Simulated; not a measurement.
Method: DFT PBE, scalar-relativistic, plane waves, PAW. The screen uses 420 eV, coarse Γ-centred meshes (up to 0.6 Å⁻¹ on the start cell), Gaussian smearing of 0.2 eV, tolerances of 0.08 eV/Å and 0.8 GPa and 16 steps at most, with the symmetry of each start kept. No spin polarisation. Energies are free energies per atom, good to about 0.1 eV/atom between metallic cells, end volumes are rough, and groups of ends are read at 0.1 Å.

Two unrelaxed guesses for Tl3B2As3:

Cell 1.

```
Tl B As
1.0
     6.07524    0.00000    0.00000
    -3.03762    5.26131    0.00000
     0.00000    0.00000    5.69413
Tl B As
3 2 3
Direct
  0.33333 0.66667 0.58847
  0.66667 0.33333 0.58847
  0.00000 0.00000 0.24563
  0.33333 0.66667 0.22641
  0.66667 0.33333 0.22641
  0.50000 0.00000 0.29943
  0.00000 0.50000 0.29943
  0.50000 0.50000 0.29943
```

Cell 2.

```
Tl B As
1.0
     5.71549   -2.35958    0.00000
     5.71549    2.35958    0.00000
    -1.18473    0.00000    6.65647
Tl B As
3 2 3
Direct
  0.00000 0.00000 0.50000
  0.00000 0.00000 0.00000
  0.50000 0.50000 0.00000
  0.00000 0.50000 0.50000
  0.50000 0.00000 0.50000
  0.84475 0.84475 0.81203
  0.15525 0.15525 0.18797
  0.50000 0.50000 0.50000
```

Problem. Does the order of the two change on relaxation?

Solution. As given, cell 1 is lower by 0.66 eV/atom. Relaxed, cell 1 is lower by 0.20 eV/atom, so the order holds. Cell 1 goes from P6mm at 22.8 Å³/atom to P6mm at 27.9 Å³/atom and gains 1.58 eV/atom. Cell 2 goes from C2/m at 22.4 Å³/atom to C2/m at 26.0 Å³/atom and gains 2.04 eV/atom. The closest pair in cell 1 goes from B–As at 1.80 Å to B–As at 2.06 Å. The closest pair in cell 2 goes from Tl–As at 1.99 Å to B–As at 2.00 Å. At the end: the shortest distance is 2.06 Å (B–As) in cell 1 and 2.00 Å (B–As) in cell 2.

Spin–orbit coupling, which can matter for Tl, is left out.

Timing: of two of the runs behind this (PBE cell relaxation; inputs of 8 atoms), the shorter needed 54 s of wall time and the longer 2.4 min, on one thread of Intel Xeon Platinum 8259CL (Skylake/Cascade Lake). Launch command: `dft run input.yaml --threads 1 --pin off --max-ram 2560MiB --backend cpu --events-out ev --progress --plain --runs-dir out`. The hosts were shared with other jobs. The program was a development build.
